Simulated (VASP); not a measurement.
# ZnS in VASP: a series of runs

Runs on ZnS. Level: PBE+D3(BJ). Tasks: single point.

Everything below comes from runs of VASP 6.6.1. Logs are shortened: lines on timing, memory, paths and dates and some standing lists are left out, and cuts for length are marked.

## 1. The structure

The cell holds a slab with vacuum, 2 atoms: a = 3.870 Å, b = 3.870 Å, c = 28.000 Å, α = 90.00°, β = 90.00°, γ = 120.00°.

The cell was built by a generator and needn't be a form met in nature.

## 2. Single point, PBE+D3(BJ)

The input, INCAR:

```
PREC = Accurate ; ENCUT = 520
EDIFF = 1E-6 ; ISMEAR = 0
SIGMA = 0.02 ; LREAL = False
LASPH = True ; NELM = 100
ALGO = Normal ; ISIF = 2
LWAVE = False ; LCHARG = False
LDIPOL = True ; IDIPOL = 3
DIPOL = 0.5 0.5 0.500 ; GGA = PE
IVDW = 12 ; NBANDS = 16
```

The input, KPOINTS:

```
Automatic mesh
0
Gamma
  9 9 1
```

The input, POSCAR:

```
ZnS
1.0
    3.8698825579      0.0000000000      0.0000000000
   -1.9349412790      3.3514166048      0.0000000000
    0.0000000000      0.0000000000     28.0000000000
Zn S
1 1
Direct
    0.3333333333      0.6666666667      0.5000325649
    0.6666666667      0.3333333333      0.4999674351
```

Potentials or basis: VASP PAW PBE potentials, release 64 (Zn, S).

The run is started by

```bash
$ cat potpaw_PBE.64/Zn/POTCAR potpaw_PBE.64/S/POTCAR > POTCAR
$ mpirun -np 1 vasp_std > vasp.out
```

OUTCAR:

```text
PREC = Accurate
   ENCUT = 520
   EDIFF = 1E-6
   ISMEAR = 0
   LREAL = False
   LASPH = True
   NELM = 100
   ISIF = 2
   GGA = PE
   IVDW = 12
 IVDW          = 12

 ion  position               nearest neighbor table
   1  0.333  0.667  0.500-   2 2.23   2 2.23   2 2.23
   2  0.667  0.333  0.500-   1 2.23   1 2.23   1 2.23

  LATTYP: Found a hexagonal cell.
 ALAT       =     3.8698825579
 C/A-ratio  =     7.2353616889

  Lattice vectors:

 A1 = (   3.8698825579,   0.0000000000,   0.0000000000)
 A2 = (  -1.9349412790,   3.3514166048,   0.0000000000)
 A3 = (   0.0000000000,   0.0000000000,  28.0000000000)

Analysis of symmetry for initial positions (statically):
=====================================================================
 Subroutine PRICEL returns:
 Original cell was already a primitive cell.

 Routine SETGRP: Setting up the symmetry group for a
 hexagonal supercell.

 Subroutine GETGRP returns: Found  6 space group operations
 (whereof  6 operations were pure point group operations)
 out of a pool of 24 trial point group operations.

The static configuration has the point symmetry C_3v.

Analysis of symmetry for dynamics (positions and initial velocities):
=====================================================================
 Subroutine PRICEL returns:
 Original cell was already a primitive cell.

 Routine SETGRP: Setting up the symmetry group for a
 hexagonal supercell.

 Subroutine GETGRP returns: Found  6 space group operations
 (whereof  6 operations were pure point group operations)
 out of a pool of 24 trial point group operations.

The dynamic configuration has the point symmetry C_3v.

 Subroutine INISYM returns: Found  6 space group operations
 (whereof  6 operations are pure point group operations),
 and found     1 'primitive' translations

----------------------------------------------------------------------------------------

                                     Primitive cell

  volume of cell :     363.1485

  direct lattice vectors                    reciprocal lattice vectors
     3.869882558  0.000000000  0.000000000     0.258405775  0.149190644  0.000000000
    -1.934941279  3.351416605  0.000000000     0.000000000  0.298381287  0.000000000
     0.000000000  0.000000000 28.000000000     0.000000000  0.000000000  0.035714286

  length of vectors
     3.869882558  3.869882558 28.000000000     0.298381287  0.298381287  0.035714286

  position of ions in fractional coordinates (direct lattice)
     0.333333333  0.666666667  0.500032565
     0.666666667  0.333333333  0.499967435

  ion indices of the primitive-cell ions
   primitive index   ion index
                 1           1
                 2           2

----------------------------------------------------------------------------------------

 KPOINTS: Automatic mesh

Automatic generation of k-mesh.
 Grid dimensions read from file:
 generate k-points for:    9    9    1

 Generating k-lattice:

  Cartesian coordinates                     Fractional coordinates (reciprocal lattice)
     0.028711753  0.016576738  0.000000000     0.111111111  0.000000000  0.000000000
     0.000000000  0.033153476  0.000000000     0.000000000  0.111111111  0.000000000
     0.000000000  0.000000000  0.035714286     0.000000000  0.000000000  1.000000000

  Length of vectors
     0.033153476  0.033153476  0.035714286

  Shift w.r.t. Gamma in fractional coordinates (k-lattice)
     0.000000000  0.000000000  0.000000000

 Subroutine IBZKPT returns following result:
 ===========================================

 Found     12 irreducible k-points:

 Following reciprocal coordinates:
            Coordinates               Weight
  0.000000  0.000000  0.000000      1.000000
  0.111111 -0.000000  0.000000      6.000000
  0.222222 -0.000000  0.000000      6.000000
  0.333333 -0.000000  0.000000      6.000000
  0.444444 -0.000000  0.000000      6.000000
  0.111111  0.111111  0.000000      6.000000
  0.222222  0.111111  0.000000     12.000000
  0.333333  0.111111  0.000000     12.000000
  0.444444  0.111111  0.000000      6.000000
  0.222222  0.222222  0.000000      6.000000
  0.333333  0.222222  0.000000     12.000000
  0.333333  0.333333  0.000000      2.000000
   k-points           NKPTS =     12   k-points in BZ     NKDIM =     12   number of bands    NBANDS=     16
   number of dos      NEDOS =    301   number of ions     NIONS =      2
   total plane-waves  NPLWV = 189000
   dimension x,y,z NGX =    30 NGY =   30 NGZ =  210
   dimension x,y,z NGXF=    60 NGYF=   60 NGZF=  420
   ions per type =               1   1
   NGX,Y,Z   is equivalent  to a cutoff of  12.89, 12.89, 12.47 a.u.
   NGXF,Y,Z  is equivalent  to a cutoff of  25.78, 25.78, 24.94 a.u.
 SYSTEM =  unknown system
   PREC   = accura    normal or accurate (medium, high low for compatibility)
   ISTART =      0    job   : 0-new  1-cont  2-samecut
   ICHARG =      2    charge: 1-file 2-atom 10-const
   ISPIN  =      1    spin polarized calculation?
   LNONCOLLINEAR =      F non collinear calculations
   LSORBIT =      F    spin-orbit coupling
   LASPH  =      T    aspherical Exc in radial PAW
   ENCUT  =  520.0 eV  38.22 Ry    6.18 a.u.   7.20  7.20 52.06*2*pi/ulx,y,z
   NELM   =    100;   NELMIN=  2; NELMDL= -5     # of ELM steps
   EDIFF  = 0.1E-05   stopping-criterion for ELM
   LREAL  =      F    real-space projection
   EDIFFG = 0.1E-04   stopping-criterion for IOM
   NSW    =      0    number of steps for IOM
   IBRION =     -1    ionic relax: 0-MD 1-quasi-New 2-CG
   NFREE  =      0    steps in history (QN), initial steepest desc. (CG)
   ISIF   =      2    stress and relaxation
   ISYM   =      2    0-nonsym 1-usesym 2-fastsym
   POTIM  = 0.5000    time-step for ionic-motion
   TEBEG  =    0.0;   TEEND  =   0.0 temperature during run
   PSTRESS=    0.0 pullay stress
   NELECT =      18.0000    total number of electrons
   NUPDOWN=      -1.0000    fix difference up-down
   EMIN   =  10.00;   EMAX   =-10.00  energy-range for DOS
   EFERMI =   0.00;   METHOD = LEGACY
   ISMEAR =     0;   SIGMA  =   0.02  broadening in eV -4-tet -1-fermi 0-gaus
   EFERMI_NEDOS =   21; number of points for ismear=-14 and -15
   IALGO  =     38    algorithm
   IMIX   =      4    mixing-type and parameters
     AMIX     =   0.40;   BMIX     =  1.00
     AMIX_MAG =   1.60;   BMIX_MAG =  1.00
  volume/ion in A,a.u.               =     181.57      1225.32
  Fermi-wavevector in a.u.,A,eV,Ry     =   0.601364  1.136414  4.920396  0.361639
  Thomas-Fermi vector in A             =   1.653570
   LORBIT       =      0    0 simple, 1 ext, 2 COOP (PROOUT), +10 PAW based schemes
   GGA     = PE    functional components
   LHFCALC =     F    Hartree Fock is set to
   AEXX    =    0.0000 exact exchange contribution
   IVDW    =    12    specifies the selected vdW correction
   LEPSILON=     F    determine dielectric tensor
   LRPA    =     F    only Hartree local field effects (RPA)
 non-spin polarized calculation
 Gauss-broadening in eV      SIGMA  =   0.02
  energy-cutoff  :      520.00
  volume of cell :      363.15
 maximum number of plane-waves:      9825
 NGX is ok and might be reduce to    30
   NGX = 15   NGY = 15   NGZ =105

 dipolmoment           0.000000      0.000000      0.000000 electrons x Angstroem

 number of electron      18.0000022 magnetization

 dipolmoment           0.000000      0.000000     -0.000399 electrons x Angstroem

 Free energy of the ion-electron system (eV)
  ---------------------------------------------------
  ext. energy  EPLUGINS =         0.00000000
  ---------------------------------------------------
  free energy    TOTEN  =        -6.39613924 eV

  energy without entropy =       -6.39613924  energy(sigma->0) =       -6.39613924

 E-fermi :  -5.0809     XC(G=0):  -1.4679

 val. band max:       -5.1900281235   @ k =   0.0000   0.0000   0.0000
 cond. band min:      -2.5887989978   @ k =   0.0000   0.0000   0.0000
 fundamental gap:      2.6012291257
 Fermi energy:        -5.0809177149

 k-point     1 :       0.0000    0.0000    0.0000
  band No.  band energies     occupation
      1     -17.3552      2.00000
      2     -11.4640      2.00000
      3     -11.4640      2.00000
      4     -10.8404      2.00000
      5     -10.8404      2.00000
      6     -10.7385      2.00000
[... 8 lines left out ...]
     15       1.6096      0.00000
     16       1.8844      0.00000

 k-point     2 :       0.1111   -0.0000    0.0000
  band No.  band energies     occupation
      1     -17.2819      2.00000
      2     -11.4654      2.00000
      3     -11.4273      2.00000
      4     -10.8606      2.00000
      5     -10.8426      2.00000
      6     -10.7326      2.00000
[... 8 lines left out ...]
     15       1.6837      0.00000
     16       1.8158      0.00000

 k-point     3 :       0.2222   -0.0000    0.0000
  band No.  band energies     occupation
      1     -17.0862      2.00000
      2     -11.4502      2.00000
      3     -11.3290      2.00000
      4     -10.9088      2.00000
      5     -10.8481      2.00000
      6     -10.7176      2.00000
[... 8 lines left out ...]
     15       1.9815      0.00000
     16       2.2769      0.00000

 k-point     4 :       0.3333   -0.0000    0.0000
  band No.  band energies     occupation
      1     -16.8426      2.00000
      2     -11.3770      2.00000
      3     -11.2059      2.00000
      4     -10.9590      2.00000
      5     -10.8543      2.00000
      6     -10.6975      2.00000
[... 8 lines left out ...]
     15       2.8721      0.00000
     16       2.9260      0.00000
[... 96 lines left out ...]
 k-point    10 :       0.2222    0.2222    0.0000
  band No.  band energies     occupation
      1     -16.7312      2.00000
      2     -11.3608      2.00000
      3     -11.1102      2.00000
      4     -10.9684      2.00000
      5     -10.8686      2.00000
      6     -10.6552      2.00000
[... 8 lines left out ...]
     15       2.8869      0.00000
     16       3.2596      0.00000

 k-point    11 :       0.3333    0.2222    0.0000
  band No.  band energies     occupation
      1     -16.5965      2.00000
      2     -11.2780      2.00000
      3     -11.0466      2.00000
      4     -10.9843      2.00000
      5     -10.8786      2.00000
      6     -10.5491      2.00000
[... 8 lines left out ...]
     15       3.9920      0.00000
     16       4.0177      0.00000

 k-point    12 :       0.3333    0.3333    0.0000
  band No.  band energies     occupation
      1     -16.5500      2.00000
      2     -11.2495      2.00000
      3     -11.0413      2.00000
      4     -10.9847      2.00000
      5     -10.8871      2.00000
      6     -10.4552      2.00000
[... 8 lines left out ...]
     15       4.8309      0.00000
     16       4.8892      0.00000

------------------------ aborting loop because EDIFF is reached ----------------------------------------

 vacuum level on the upper side and lower side of the slab       (xc-potential included)        -0.010        -0.004

 Edisp (eV)   -0.25854

 E8    (eV) :    -0.1092

  FORCE on cell =-STRESS in cart. coord.  units (eV):
  Direction    XX          YY          ZZ          XY          YZ          ZX
  --------------------------------------------------------------------------------------
  -------------------------------------------------------------------------------------
  Total       0.06861     0.06861    -0.00850    -0.00000     0.00000     0.00000
  in kB       0.30272     0.30272    -0.03749    -0.00000     0.00000     0.00000
  external pressure =        0.19 kB  Pullay stress =        0.00 kB

 VOLUME and BASIS-vectors are now :
 -----------------------------------------------------------------------------
  energy-cutoff  :      520.00
  volume of cell :      363.15
      direct lattice vectors                 reciprocal lattice vectors
     3.869882558  0.000000000  0.000000000     0.258405775  0.149190644  0.000000000
    -1.934941279  3.351416605  0.000000000     0.000000000  0.298381287  0.000000000
     0.000000000  0.000000000 28.000000000     0.000000000  0.000000000  0.035714286

 POSITION                                       TOTAL-FORCE (eV/Angst)
 -----------------------------------------------------------------------------------
     -0.00000      2.23428     14.00091         0.000000      0.000000     -0.000923
      1.93494      1.11714     13.99909         0.000000     -0.000000      0.000923
 -----------------------------------------------------------------------------------
    total drift:                                0.000002     -0.000001     -0.000206

  FREE ENERGIE OF THE ION-ELECTRON SYSTEM (eV)
  ---------------------------------------------------
  free  energy   TOTEN  =        -6.6546761721 eV

  energy  without entropy=       -6.6546761721  energy(sigma->0) =       -6.65467617

 vacuum level on the upper side and lower side of the slab         0.822         0.827
```

Run time: 81 s. Hardware: 1 thread of Intel Xeon Platinum 8488C (Sapphire Rapids), shared host; peak memory 0.46 GiB.

What came out:

- Free energy: -6.6547 eV
- Band gap on the k mesh: 2.60 eV, direct
- Dispersion energy per atom: -0.129 eV

Levels at points of the mesh, in eV from the valence-band top:
| k point | band 7 | band 8 | band 9 | band 10 | band 11 | band 12 |
| --- | --- | --- | --- | --- | --- | --- |
| (0.00, 0.00, 0.00) | -1.63 | 0.00 | 0.00 | 2.60 | 5.51 | 5.60 |

(Part 1 of 2 ends here.)
